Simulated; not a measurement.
Two states of TiCl2

```xyz
6
Lattice="6.1396 0.0000 0.0000 0.0000 6.1396 0.0000 0.0000 0.0000 4.0359" Properties=species:S:1:pos:R:3 pbc="T T T"
Ti    0.0000    0.0000    0.0000
Ti    3.0698    3.0698    2.0179
Cl    1.8664    1.8664    0.0000
Cl    4.2731    4.2731    0.0000
Cl    4.9362    1.2034    2.0179
Cl    1.2034    4.9362    2.0179
```

Level: PBE, with U_eff = 4.7 eV on Ti d (all-electron-ortho-atomic projectors); 420 eV; 4×4×6 Γ-centred mesh; fermi-dirac occupations (width 0.1 eV); the program, fixed geometry.

State A: Ti1 up, Ti2 up (collinear spin). State B: Ti1 up, Ti2 down (collinear spin).

**Question.** Compare the two self-consistent states.

**Answer.** State A is lower by 2.8 meV an atom at zero smearing.

```json
{"state": "A", "free energy (meV/atom)": "0.0", "largest moment in a small sphere (μB)": "1.64", "net moment (μB/cell)": "4.00", "gap on mesh (eV)": "3.78", "pressure (GPa)": "-0.3", "largest force (eV/Å)": "0.02"}
{"state": "B", "free energy (meV/atom)": "2.8", "largest moment in a small sphere (μB)": "1.63", "net moment (μB/cell)": "0.00", "gap on mesh (eV)": "4.05", "pressure (GPa)": "-0.2", "largest force (eV/Å)": "0.03"}
```

Origin: a known structure type with other elements, at an estimated volume, so it need not be a known compound.

Timing: of two timed runs behind this (inputs of 6 atoms), the shorter needed 41 s of wall time and the longer 45 s, on one thread (processor not recorded). The program was a development build.
